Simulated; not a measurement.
Input

```yaml
crystal:
  lattice:
    - [2.3290547973, 0.0, 0.0]
    - [0.0, 2.3290547973, 0.0]
    - [0.0, 0.0, 2.3290547973]
  atoms:
    - { symbol: Fe, position: [0.0, 0.0, 0.0], spin: 2.303 }
hamiltonian:
  xc: pbesol
  pseudopotentials:
    kind: paw
    paw:
      Fe: "pseudopotentials/Fe.paw"
basis:
  ecutwfc: 420
  fft_grid_basis: typed
kpoints:
  mp_grid: { grid: [22, 22, 22], shift: [0, 0, 0] }
magnetization:
  spin_polarized: true
scf:
  occupations: { method: fermi_dirac, width: 0.05 }
output:
  write_density: true
  write_potential: true
  elf: true
  volumetric_format: npy
```

and its output:

```
Warning: the record states the generating functional pbe (its physics header spells it `PBE`), which answers neither for hamiltonian.xc's functional nor for the pbesol family's — results may be inconsistent (PPs are generated against a specific XC)
Engine: dft, aarch64-unknown-linux-gnu
Pseudopotentials: kind: paw
Pseudopotential: Fe, paw, valence charge 16, recommended cutoff 420 eV (normal) 
Functional definition: PBEsol
  exchange = pbesol_x
  correlation = pbesol_c
Crystal: 1 atoms, lattice volume = 12.634 Å³
Basis set: ecut = 420 eV, 251 PW (Γ)
Bands: 14, of which v1, the nominal top of the filled ones, is band 8 counted from 1 (7 counted from 0)
Symmetry: 48 space group operations
Space group: Pm-3m (ITA 221), of the structure as read, at distance tolerance 2.3e-5 Å
Magnetic group: BNS 221.92 (UNI 1594), of the structure as read, at distance tolerance 2.3e-5 Å
k-points: 364 of 10648
Non-local potential: Fe, projectors of the file, l = 0: 3, l = 1: 2, l = 2: 3, l = 3: 1
PAW form: soft (Blöchl's): semilocal exchange-correlation on the pseudo side does not see the compensation charge
PAW frozen core: Fe, regenerated for the run's functional, and the local potential with it (the file was generated under x = pbe(κ = 0.804, μ = 0.2195149727645171), c = pbe(β = 0.06672455060314922))
PAW one-centre angular grid: Fe, 590 points (default); XC on 64 Gauss nodes
Initial density: superposition of atomic densities (chi_scale 0.1, normalization cell)
Starting moments: Σ|m| = 2.303 μB on 1 of 1 site
Initial wavefunctions: pseudopotential atomic-orbital guess
Functional: x = pbesol(κ = 0.804, μ = 0.12345679012345678), c = pbesol(β = 0.046)
SCF iter   1: F=—  HF=-4447.590149 eV  |F-HF|=—  |Δ(HF+E_count)|=         —  Δρ=8.02e-2 (↑4.28e-2 ↓8.02e-2)  dr2=9.86e-1  dr2_m=1.09e-1  M=2.235 μB ∫|m|=2.256 μB  β_m=0.30  ethr=3.10e-3  ⟨swp⟩=5.0  Hψ=49988  notcnv=0
Mixer restart at iter 1: flushing history
SCF iter   2: F=—  HF=-4447.330229 eV  |F-HF|=—  |Δ(HF+E_count)|=   2.60e-1  Δρ=5.30e-2 (↑3.02e-2 ↓5.30e-2)  dr2=4.41e-2  dr2_m=1.96e-1  M=2.395 μB ∫|m|=2.425 μB  β_m=0.39  ethr=3.10e-3  ⟨swp⟩=2.4  Hψ=20345  notcnv=0  defer=624
SCF iter   3: F=—  HF=-4447.606902 eV  |F-HF|=—  |Δ(HF+E_count)|=   2.77e-1  Δρ=3.64e-2 (↑3.64e-2 ↓2.56e-2)  dr2=3.20e-2  dr2_m=1.02e-1  M=2.411 μB ∫|m|=2.449 μB  β_m=0.68  ethr=2.76e-4  ⟨swp⟩=2.2  Hψ=15562  notcnv=0  defer=625
SCF iter   4: F=—  HF=-4447.956797 eV  |F-HF|=—  |Δ(HF+E_count)|=   3.50e-1  Δρ=1.23e-2 (↑1.23e-2 ↓4.63e-3)  dr2=1.87e-2  dr2_m=5.14e-3  M=2.341 μB ∫|m|=2.392 μB  β_m=0.84  ethr=2.00e-4  ⟨swp⟩=3.0  Hψ=22168  notcnv=0  defer=625
SCF iter   5: F=—  HF=-4447.992120 eV  |F-HF|=—  |Δ(HF+E_count)|=   3.53e-2  Δρ=2.40e-3 (↑2.40e-3 ↓5.86e-4)  dr2=3.72e-4  dr2_m=2.28e-4  M=2.301 μB ∫|m|=2.359 μB  β_m=0.80  ethr=1.17e-4  ⟨swp⟩=2.7  Hψ=20525  notcnv=0  defer=662
SCF iter   6: F=—  HF=-4447.992173 eV  |F-HF|=—  |Δ(HF+E_count)|=   5.30e-5  Δρ=1.12e-3 (↑1.12e-3 ↓2.64e-4)  dr2=6.95e-5  dr2_m=4.59e-5  M=2.302 μB ∫|m|=2.360 μB  β_m=0.90  ethr=2.33e-6  ⟨swp⟩=1.2  Hψ=11788  notcnv=0  defer=659
SCF iter   7: F=—  HF=-4447.992154 eV  |F-HF|=—  |Δ(HF+E_count)|=   1.89e-5  Δρ=2.67e-4 (↑1.89e-4 ↓2.67e-4)  dr2=1.06e-6  dr2_m=5.66e-6  M=2.302 μB ∫|m|=2.361 μB  β_m=0.95  ethr=4.34e-7  ⟨swp⟩=2.1  Hψ=12726  notcnv=0  defer=659
SCF iter   8: F=—  HF=-4447.992154 eV  |F-HF|=—  |Δ(HF+E_count)|=   4.17e-7  Δρ=3.48e-5 (↑3.48e-5 ↓1.30e-5)  dr2=9.19e-8  dr2_m=5.07e-8  M=2.302 μB ∫|m|=2.360 μB  β_m=0.90  ethr=6.60e-9  ⟨swp⟩=1.7  Hψ=12017  notcnv=0  defer=659
SCF iter   9: F=—  HF=-4447.992154 eV  |F-HF|=—  |Δ(HF+E_count)|=   1.19e-8  Δρ=3.49e-6 (↑2.93e-6 ↓3.49e-6)  dr2=2.20e-9  dr2_m=2.97e-10  M=2.302 μB ∫|m|=2.360 μB  β_m=0.95  ethr=5.74e-10  ⟨swp⟩=1.4  Hψ=10904  notcnv=0  defer=659
SCF iter  10: F=-4447.992154 eV  HF=-4447.992154 eV  |F-HF|=1.79e-10  |Δ(HF+E_count)|=  4.71e-10  Δρ=8.95e-7 (↑8.95e-7 ↓6.87e-7)  dr2=2.24e-10  dr2_m=4.14e-12  M=2.302 μB ∫|m|=2.360 μB  ethr=1.38e-11  ⟨swp⟩=4.0  Hψ=34521  notcnv=0
SCF 1 converged in 10 iterations: F = -4447.992154 eV  dr2 = 2.24e-10
SCF converged after 10 iterations
Magnetization: 2.3019 μB (9.1509 up, 6.8491 down)
Absolute magnetization: 2.3603 μB (∫|ρ↑−ρ↓|, with the PAW one-centre terms)
Spin contamination: 0.0255 ħ² per cell (⟨S²⟩ above its minimum at these occupations)
Per-site moments (μB) at R_I (Å): [(2.262533378328572, 0.9607351038862499)]
Free energy (F): -4447.992154 eV
Harris-Foulkes:  -4447.992154 eV  (|F-HF|=1.79e-10)
Internal energy: -4447.985100 eV  (E = F + TS)
E sigma→0 (E₀):  -4447.988627 eV
Entropy (-TS):   -0.007054 eV (-7.054 meV/atom)
Fermi energy:    16.331631 eV
--- Per-component energies (eV) ---
  E_band       = -246.010979
  E_kinetic    = 351.715922
  E_local      = -2278.666793  (includes V_loc(G=0)·N_el)
  E_nonlocal   = 222.657154
  E_hartree    = 955.134895
  E_xc         = -116.371385
  E_vxc        = -150.446835  (∫ρ·V_xc dr)
  E_paw        = -1337.270105  (= ΣΔE_a)
  E_vpaw       = -301.540223  (= ΣTr[D̂ρ^β])
  E_aug_tail   = 0.000940  (compensation charges beyond the density's cutoff)
  E_ewald      = -2245.364930
  E_core_change = 0.179202  (= ΣΔE_core)
  E_smearing   = -0.007054  (= −TS)
  E_closure    = 0.000000  (closes the sum)
  Σ components = -4447.992154   (vs F -4447.992154, Δ=0.00e0)
--- Band table (eV; the first three rows and the last of 728) ---
  k-point 0 ↑: bands = ["-71.5140", "-37.4217", "-37.4217", "-37.4217", "8.1530", "12.2296", "12.2296", "15.9725", "15.9725", "15.9725", "35.4237", "35.4237", "35.4237", "39.4474"]
  k-point 1 ↑: bands = ["-71.5126", "-37.4318", "-37.4209", "-37.4209", "8.2162", "12.2401", "12.2651", "15.9424", "15.9424", "15.9749", "34.6000", "35.5114", "35.5114", "39.4410"]
  k-point 2 ↑: bands = ["-71.5086", "-37.4613", "-37.4183", "-37.4183", "8.4038", "12.2709", "12.3706", "15.8551", "15.8551", "15.9820", "32.9559", "35.7713", "35.7713", "39.4218"]
  k-point 363 ↓: bands = ["-68.6767", "-35.2361", "-35.2361", "-35.2361", "14.3625", "14.3625", "14.3625", "19.4310", "19.4310", "28.7043", "29.1719", "29.1719", "29.1719", "34.3067"]
```

Time and hardware: the run behind this took 7.2 s on 2 threads (processor not recorded). The program was a development build.
